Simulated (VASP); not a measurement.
# CdS: parallel tempering

CdS, P6_3mc (no. 186), 32 atoms in the cell. PBE, parallel tempering; PAW potentials Cd, S (PBE set).

Ensemble: parallel tempering; Forces from: machine-learned force field; Force field trained on: 24 atoms, 2x1x2 mesh; Temperatures (K): 400, 420, 441, 463; Steps between swap attempts: 20.

## Input

01/INCAR:
```
ML_LMLFF = .TRUE.
ML_MODE = run
ML_OUTBLOCK = 10
IBRION = 0
ISYM = 0
ISIF = 2
NSW = 20000
POTIM = 2.0
MDALGO = 3
LANGEVIN_GAMMA = 10 10
RANDOM_SEED = 143269 0 0
IMAGES = 4
LTEMPER = .TRUE.
NTEMPER = 20
TEBEG = 400
TEEND = 400
```

02/INCAR:
```
ML_LMLFF = .TRUE.
ML_MODE = run
ML_OUTBLOCK = 10
IBRION = 0
ISYM = 0
ISIF = 2
NSW = 20000
POTIM = 2.0
MDALGO = 3
LANGEVIN_GAMMA = 10 10
RANDOM_SEED = 143270 0 0
IMAGES = 4
LTEMPER = .TRUE.
NTEMPER = 20
TEBEG = 420
TEEND = 420
```

03/INCAR:
```
ML_LMLFF = .TRUE.
ML_MODE = run
ML_OUTBLOCK = 10
IBRION = 0
ISYM = 0
ISIF = 2
NSW = 20000
POTIM = 2.0
MDALGO = 3
LANGEVIN_GAMMA = 10 10
RANDOM_SEED = 143271 0 0
IMAGES = 4
LTEMPER = .TRUE.
NTEMPER = 20
TEBEG = 441
TEEND = 441
```

04/INCAR:
```
ML_LMLFF = .TRUE.
ML_MODE = run
ML_OUTBLOCK = 10
IBRION = 0
ISYM = 0
ISIF = 2
NSW = 20000
POTIM = 2.0
MDALGO = 3
LANGEVIN_GAMMA = 10 10
RANDOM_SEED = 143272 0 0
IMAGES = 4
LTEMPER = .TRUE.
NTEMPER = 20
TEBEG = 463
TEEND = 463
```

INCAR:
```
ML_LMLFF = True
ML_MODE = run
ML_OUTBLOCK = 10
IBRION = 0
ISYM = 0
ISIF = 2
NSW = 20000
POTIM = 2.0
MDALGO = 3
LANGEVIN_GAMMA = 10 10
RANDOM_SEED = 143269 0 0
IMAGES = 4
LTEMPER = True
NTEMPER = 20
TEBEG = 400
TEEND = 400
```

KPOINTS:
```
k-points
0
Gamma
  1 1 1
```

01/POSCAR:
```
CdS
1.0
    8.3000000000      0.0000000000      0.0000000000
   -4.1500000000      7.1880108514      0.0000000000
    0.0000000000      0.0000000000     13.4740000000
Cd S
16 16
Direct
    0.3333333333      0.1666666667      0.2500000000
    0.3333333333      0.1666666667      0.7500000000
    0.3333333334      0.6666666667      0.2500000000
    0.3333333334      0.6666666667      0.7500000000
    0.8333333334      0.1666666667      0.2500000000
    0.8333333334      0.1666666667      0.7500000000
    0.8333333334      0.6666666667      0.2500000000
    0.8333333334      0.6666666667      0.7500000000
    0.1666666666      0.3333333334      0.0000000000
    0.1666666666      0.3333333334      0.5000000000
    0.1666666666      0.8333333334      0.0000000000
    0.1666666666      0.8333333334      0.5000000000
    0.6666666666      0.3333333334      0.0000000000
    0.6666666666      0.3333333334      0.5000000000
    0.6666666666      0.8333333334      0.0000000000
    0.6666666666      0.8333333334      0.5000000000
    0.3333333333      0.1666666667      0.4375000000
    0.3333333333      0.1666666667      0.9375000000
    0.3333333334      0.6666666667      0.4375000000
    0.3333333334      0.6666666667      0.9375000000
    0.8333333334      0.1666666667      0.4375000000
    0.8333333334      0.1666666667      0.9375000000
    0.8333333334      0.6666666667      0.4375000000
    0.8333333334      0.6666666667      0.9375000000
    0.1666666666      0.3333333334      0.1875000000
    0.1666666666      0.3333333334      0.6875000000
    0.1666666666      0.8333333334      0.1875000000
    0.1666666666      0.8333333334      0.6875000000
    0.6666666666      0.3333333334      0.1875000000
    0.6666666666      0.3333333334      0.6875000000
    0.6666666666      0.8333333334      0.1875000000
    0.6666666666      0.8333333334      0.6875000000
```

02/POSCAR:
```
CdS
1.0
    8.3000000000      0.0000000000      0.0000000000
   -4.1500000000      7.1880108514      0.0000000000
    0.0000000000      0.0000000000     13.4740000000
Cd S
16 16
Direct
    0.3333333333      0.1666666667      0.2500000000
    0.3333333333      0.1666666667      0.7500000000
    0.3333333334      0.6666666667      0.2500000000
    0.3333333334      0.6666666667      0.7500000000
    0.8333333334      0.1666666667      0.2500000000
    0.8333333334      0.1666666667      0.7500000000
    0.8333333334      0.6666666667      0.2500000000
    0.8333333334      0.6666666667      0.7500000000
    0.1666666666      0.3333333334      0.0000000000
    0.1666666666      0.3333333334      0.5000000000
    0.1666666666      0.8333333334      0.0000000000
    0.1666666666      0.8333333334      0.5000000000
    0.6666666666      0.3333333334      0.0000000000
    0.6666666666      0.3333333334      0.5000000000
    0.6666666666      0.8333333334      0.0000000000
    0.6666666666      0.8333333334      0.5000000000
    0.3333333333      0.1666666667      0.4375000000
    0.3333333333      0.1666666667      0.9375000000
    0.3333333334      0.6666666667      0.4375000000
    0.3333333334      0.6666666667      0.9375000000
    0.8333333334      0.1666666667      0.4375000000
    0.8333333334      0.1666666667      0.9375000000
    0.8333333334      0.6666666667      0.4375000000
    0.8333333334      0.6666666667      0.9375000000
    0.1666666666      0.3333333334      0.1875000000
    0.1666666666      0.3333333334      0.6875000000
    0.1666666666      0.8333333334      0.1875000000
    0.1666666666      0.8333333334      0.6875000000
    0.6666666666      0.3333333334      0.1875000000
    0.6666666666      0.3333333334      0.6875000000
    0.6666666666      0.8333333334      0.1875000000
    0.6666666666      0.8333333334      0.6875000000
```

03/POSCAR:
```
CdS
1.0
    8.3000000000      0.0000000000      0.0000000000
   -4.1500000000      7.1880108514      0.0000000000
    0.0000000000      0.0000000000     13.4740000000
Cd S
16 16
Direct
    0.3333333333      0.1666666667      0.2500000000
    0.3333333333      0.1666666667      0.7500000000
    0.3333333334      0.6666666667      0.2500000000
    0.3333333334      0.6666666667      0.7500000000
    0.8333333334      0.1666666667      0.2500000000
    0.8333333334      0.1666666667      0.7500000000
    0.8333333334      0.6666666667      0.2500000000
    0.8333333334      0.6666666667      0.7500000000
    0.1666666666      0.3333333334      0.0000000000
    0.1666666666      0.3333333334      0.5000000000
    0.1666666666      0.8333333334      0.0000000000
    0.1666666666      0.8333333334      0.5000000000
    0.6666666666      0.3333333334      0.0000000000
    0.6666666666      0.3333333334      0.5000000000
    0.6666666666      0.8333333334      0.0000000000
    0.6666666666      0.8333333334      0.5000000000
    0.3333333333      0.1666666667      0.4375000000
    0.3333333333      0.1666666667      0.9375000000
    0.3333333334      0.6666666667      0.4375000000
    0.3333333334      0.6666666667      0.9375000000
    0.8333333334      0.1666666667      0.4375000000
    0.8333333334      0.1666666667      0.9375000000
    0.8333333334      0.6666666667      0.4375000000
    0.8333333334      0.6666666667      0.9375000000
    0.1666666666      0.3333333334      0.1875000000
    0.1666666666      0.3333333334      0.6875000000
    0.1666666666      0.8333333334      0.1875000000
    0.1666666666      0.8333333334      0.6875000000
    0.6666666666      0.3333333334      0.1875000000
    0.6666666666      0.3333333334      0.6875000000
    0.6666666666      0.8333333334      0.1875000000
    0.6666666666      0.8333333334      0.6875000000
```

04/POSCAR:
```
CdS
1.0
    8.3000000000      0.0000000000      0.0000000000
   -4.1500000000      7.1880108514      0.0000000000
    0.0000000000      0.0000000000     13.4740000000
Cd S
16 16
Direct
    0.3333333333      0.1666666667      0.2500000000
    0.3333333333      0.1666666667      0.7500000000
    0.3333333334      0.6666666667      0.2500000000
    0.3333333334      0.6666666667      0.7500000000
    0.8333333334      0.1666666667      0.2500000000
    0.8333333334      0.1666666667      0.7500000000
    0.8333333334      0.6666666667      0.2500000000
    0.8333333334      0.6666666667      0.7500000000
    0.1666666666      0.3333333334      0.0000000000
    0.1666666666      0.3333333334      0.5000000000
    0.1666666666      0.8333333334      0.0000000000
    0.1666666666      0.8333333334      0.5000000000
    0.6666666666      0.3333333334      0.0000000000
    0.6666666666      0.3333333334      0.5000000000
    0.6666666666      0.8333333334      0.0000000000
    0.6666666666      0.8333333334      0.5000000000
    0.3333333333      0.1666666667      0.4375000000
    0.3333333333      0.1666666667      0.9375000000
    0.3333333334      0.6666666667      0.4375000000
    0.3333333334      0.6666666667      0.9375000000
    0.8333333334      0.1666666667      0.4375000000
    0.8333333334      0.1666666667      0.9375000000
    0.8333333334      0.6666666667      0.4375000000
    0.8333333334      0.6666666667      0.9375000000
    0.1666666666      0.3333333334      0.1875000000
    0.1666666666      0.3333333334      0.6875000000
    0.1666666666      0.8333333334      0.1875000000
    0.1666666666      0.8333333334      0.6875000000
    0.6666666666      0.3333333334      0.1875000000
    0.6666666666      0.3333333334      0.6875000000
    0.6666666666      0.8333333334      0.1875000000
    0.6666666666      0.8333333334      0.6875000000
```

Commands:
```
cat potpaw_PBE.64/Cd/POTCAR potpaw_PBE.64/S/POTCAR > POTCAR
cp ../ML_FF ML_FF
cp ../ML_FF 01/ML_FF
cp ../ML_FF 02/ML_FF
cp ../ML_FF 03/ML_FF
cp ../ML_FF 04/ML_FF
mpirun -np 8 vasp_std > vasp.out
```

## Result

- Force error on the training data (eV/Å): 0.020
- Energy error on the training data (eV/atom): 0.0015

Mean potential energy by target temperature, over all images (they swap their temperatures):

| Target temperature (K) | Mean potential energy (eV/atom) |
|---|---|
| 400 | -3.0037 |
| 420 | -3.0008 |
| 441 | -2.9979 |
| 463 | -2.9950 |

01/OSZICAR:
```
10 T=   375. E= -.95799531E+02 F= -.97349504E+02 E0= -.97349504E+02  EK= 0.15500E+01 SP= 0.00E+00 SK= 0.00E+00
     20 T=   270. E= -.95722118E+02 F= -.96840784E+02 E0= -.96840784E+02  EK= 0.11187E+01 SP= 0.00E+00 SK= 0.00E+00
[... electronic steps left out from here on, one line in 133 kept ...]
     30 T=   406. E= -.95450907E+02 F= -.97131734E+02 E0= -.97131734E+02  EK= 0.16808E+01 SP= 0.00E+00 SK= 0.00E+00
   1460 T=   430. E= -.94032792E+02 F= -.95811584E+02 E0= -.95811584E+02  EK= 0.17788E+01 SP= 0.00E+00 SK= 0.00E+00
   2880 T=   483. E= -.93836022E+02 F= -.95834854E+02 E0= -.95834854E+02  EK= 0.19988E+01 SP= 0.00E+00 SK= 0.00E+00
   4310 T=   408. E= -.94433820E+02 F= -.96120357E+02 E0= -.96120357E+02  EK= 0.16865E+01 SP= 0.00E+00 SK= 0.00E+00
   5730 T=   445. E= -.93872666E+02 F= -.95712892E+02 E0= -.95712892E+02  EK= 0.18402E+01 SP= 0.00E+00 SK= 0.00E+00
   7160 T=   393. E= -.94233000E+02 F= -.95857081E+02 E0= -.95857081E+02  EK= 0.16241E+01 SP= 0.00E+00 SK= 0.00E+00
   8580 T=   369. E= -.93801776E+02 F= -.95329297E+02 E0= -.95329297E+02  EK= 0.15275E+01 SP= 0.00E+00 SK= 0.00E+00
  10010 T=   374. E= -.94631991E+02 F= -.96177715E+02 E0= -.96177715E+02  EK= 0.15457E+01 SP= 0.00E+00 SK= 0.00E+00
  11440 T=   398. E= -.94328612E+02 F= -.95974047E+02 E0= -.95974047E+02  EK= 0.16454E+01 SP= 0.00E+00 SK= 0.00E+00
  12860 T=   405. E= -.94268596E+02 F= -.95943052E+02 E0= -.95943052E+02  EK= 0.16745E+01 SP= 0.00E+00 SK= 0.00E+00
  14290 T=   516. E= -.93418272E+02 F= -.95553633E+02 E0= -.95553633E+02  EK= 0.21354E+01 SP= 0.00E+00 SK= 0.00E+00
  15710 T=   360. E= -.94727472E+02 F= -.96216837E+02 E0= -.96216837E+02  EK= 0.14894E+01 SP= 0.00E+00 SK= 0.00E+00
  17140 T=   378. E= -.94221498E+02 F= -.95783694E+02 E0= -.95783694E+02  EK= 0.15622E+01 SP= 0.00E+00 SK= 0.00E+00
  18560 T=   488. E= -.93837322E+02 F= -.95854607E+02 E0= -.95854607E+02  EK= 0.20173E+01 SP= 0.00E+00 SK= 0.00E+00
  19990 T=   411. E= -.94014206E+02 F= -.95714524E+02 E0= -.95714524E+02  EK= 0.17003E+01 SP= 0.00E+00 SK= 0.00E+00
  20000 T=   342. E= -.94274608E+02 F= -.95688212E+02 E0= -.95688212E+02  EK= 0.14136E+01 SP= 0.00E+00 SK= 0.00E+00
```

Limits: the forces come from a machine-learned force field (ML_FF) trained on 24 atoms, 2x1x2 mesh in a run that isn't shown, not from a calculation at each step.

VASP 6.6.1 took 101 s on 8 cores (Intel Xeon Platinum 8488C (Sapphire Rapids)), a shared host.
